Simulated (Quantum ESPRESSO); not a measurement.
Runs of Quantum ESPRESSO 7.5 on Na3B. It takes space group P4/mmm (No. 123, tetragonal). The conventional cell has a = 4.511 Å, b = 4.511 Å, c = 3.530 Å, α = 90.00°, β = 90.00°, γ = 90.00°. Na (site symmetry 4/mmm) is surrounded by 8 Na at 2.86 Å and 4 B at 3.19 Å. Na (site symmetry mmm) is surrounded by 8 Na at 2.86 to 3.19 Å and 4 B at 2.86 Å. B (site symmetry 4/mmm) is surrounded by 12 Na at 2.86 to 3.19 Å. The cell was built by a generator and needn't be a form met in nature.

```tsv
task	level	potentials or basis	cutoff (eV)	smearing	form of the LDA correlation	rVV10 parameter b	gap on the mesh (eV)	pressure (GPa)
real-space fields	LDA+rVV10	PseudoDojo 0.4.1 SR LDA stringent	1197	methfessel-paxton 0.2 eV	PW92	6.3	none	2.2
band structure	PBE+D3	PseudoDojo 0.5 SR PBE standard	1197	fermi-dirac 0.1 eV	-	-	none	3.9
single point	PBE+D3M	PseudoDojo 0.4.1 SR PBEsol standard	1197	cold 0.136 eV	-	-	none	(a)
single point	PBE	SSSP 1.3 efficiency PBE	748	fermi-dirac 0.05 eV	-	-	none	5.8
```

Alike in all rows: no spin polarisation; cell as given; k mesh 6 × 6 × 8.

Problem. Estimate the missing entries.

Solution. (a) -5.1.

Caveats: pairwise dispersion overbinds metals, which lowers pressure and volume (some runs); rVV10's parameter b was fitted to another functional (some runs); the potentials were made for another functional, which shifts forces and pressure (some runs).

A k mesh can miss the band edges.

A gap of «none» marks a metal or a gap under the smearing width.

Not every run made on this cell is shown here.

Time and hardware: 4 timed runs behind this (inputs of 4 atoms) took 42 to 97 s of wall time each, on one thread of Intel Xeon Platinum 8488C (Sapphire Rapids). Among them: PBE single point, 42 s; PBE+D3 band structure, 97 s. This isn't a like-for-like benchmark. The hosts were shared with other jobs, which can slow a run.
